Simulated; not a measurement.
**Ga2SnSe (I-42d) at 2 levels of theory**

One geometry, relaxed with PBE; plane waves with PAW potentials, scalar-relativistic. No spin polarisation. Gaps are the least over mesh and band path; pressure is positive in compression.

```cif
data_structure
_symmetry_space_group_name_H-M 'I-42d'
_symmetry_Int_Tables_number 122
_cell_length_a 6.0683
_cell_length_b 6.0683
_cell_length_c 12.2537
_cell_angle_alpha 90.000
_cell_angle_beta 90.000
_cell_angle_gamma 90.000
_cell_volume 451.24
loop_
_atom_site_label
_atom_site_type_symbol
_atom_site_symmetry_multiplicity
_atom_site_Wyckoff_symbol
_atom_site_fract_x
_atom_site_fract_y
_atom_site_fract_z
_atom_site_occupancy
Ga1 Ga 8 d 0.75000 0.75502 0.37500 1
Sn1 Sn 4 a 0.00000 0.00000 0.00000 1
Se1 Se 4 b 0.50000 0.50000 0.00000 1
```

| level | cutoff (eV) | k mesh | gap (eV) | pressure (GPa) |
| --- | --- | --- | --- | --- |
| PBE | 420 | 8×8×8 | 0.01 | 0.0 |

Question: What comes out on the same cell with r2SCAN?

Answer:
```
 level  cutoff (eV)  k mesh  gap (eV)  pressure (GPa)
r2SCAN          500   8×8×8      0.01            -2.1
```

The cell was found from a proposed guess, not taken from experiment.

Wall-clock times with 8 atoms in the input, where recorded: PBE cell relaxation (2 runs), 61 s to 4.9 min each; PBE single point, 7.1 min; r2SCAN single point, 11 min. They ran on one thread of Intel Xeon at 2.7 GHz. This isn't a like-for-like benchmark. The hosts were shared, so the times are rough. The program was a development build.
